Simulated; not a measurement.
The guess for TaIr2PtAu3 was made by a generator: random cell by space group and Wyckoff sites (P4mm, No. 99). The dimensions are guesses.

```
CELL_PARAMETERS angstrom
4.25484 0.00000 0.00000
0.00000 4.25484 0.00000
0.00000 0.00000 8.29843
ATOMIC_POSITIONS crystal
Ta 0.50000 0.50000 0.66299
Ir 0.50000 0.00000 0.56787
Ir 0.00000 0.50000 0.56787
Pt 0.50000 0.50000 0.03882
Au 0.50000 0.00000 0.92121
Au 0.00000 0.50000 0.92121
Au 0.00000 0.00000 0.35880
```

The calculation used DFT PBE, scalar-relativistic, plane waves, PAW. Cutoff 420 eV, Gaussian smearing, Γ-centred meshes. Cell and atoms relax first on a coarse mesh, the cell is then made exact in the group found at 0.06 to 0.08 Å, and last on a converged mesh; the steps can't lower the symmetry of their start. No spin polarisation.

A guess keeps its type if space group and coordination stay and the shape of the cell changes little (axis ratios within about 15 %, angles within 6°); the volume may change.

Task: Does this structure survive the relaxation?

Result: It doesn't keep its type. The symmetry stays P4mm (No. 99). The volume per atom shrinks by 16.4 %, from 21.5 to 17.9 Å³. The shortest distance goes from 2.27 Å (Ta–Ir) to 2.55 Å (Ta–Ir). The ratio c/a of the conventional cell changes by a factor of 1.07. Counting neighbours within 15 % of an atom's shortest distance, the start has Au 2/4, Ir 2, Pt 4, Ta 4 and the end Au 10/12, Ir 10, Pt 12, Ta 8. In detail, at the end around Ta lie 4 Ir at 2.55 Å and 4 Au at 2.92 Å; Ir is surrounded by 2 Ta at 2.55 Å, 4 Ir at 2.77 Å, 2 Au at 2.87 Å and 2 Pt at 2.90 Å; Pt has 4 Au at 2.77 Å, 4 Ir at 2.90 Å and 4 Au at 2.99 Å; Au on a site of symmetry 2mm has 4 Au at 2.77 Å, 2 Ta at 2.92 Å, 2 Pt at 2.99 Å and 2 Au at 3.01 Å; 1 more site not described.

```
CELL_PARAMETERS angstrom
3.91464 0.00000 0.00000
0.00000 3.91464 0.00000
0.00000 0.00000 8.19301
ATOMIC_POSITIONS crystal
Ta 0.50000 0.50000 0.68960
Ir 0.50000 0.00000 0.48969
Ir 0.00000 0.50000 0.48969
Pt 0.50000 0.50000 0.22914
Au 0.50000 0.00000 0.95378
Au 0.00000 0.50000 0.95378
Au 0.00000 0.00000 0.23309
```

The last run used an 8×8×4 mesh (in the run's order of axes) for its 7-atom cell and Gaussian smearing of 0.10 eV. These runs have no spin–orbit coupling, which can matter for Au, Ir, Pt and Ta. A structure relaxed within its symmetry needn't be a true minimum. Another cell of the same search, in P4mm, lies 28 meV/atom lower, so this cell isn't the stable form at this level.

In counts of neighbours, a slash parts the counts of unlike sites.

Wall times with 7 atoms in the input, where recorded: PBE single point, 43 s; PBE cell relaxation (3 runs), 2.7 to 5.9 min each. They ran on one thread of Arm Neoverse V1. Launch command: `dft run input.yaml --threads 1 --pin off --max-ram 2560MiB --backend cpu --events-out ev --progress --plain --runs-dir out`. The times give a sense of scale, and aren't a controlled comparison. The hosts were shared, and the program was a development build.
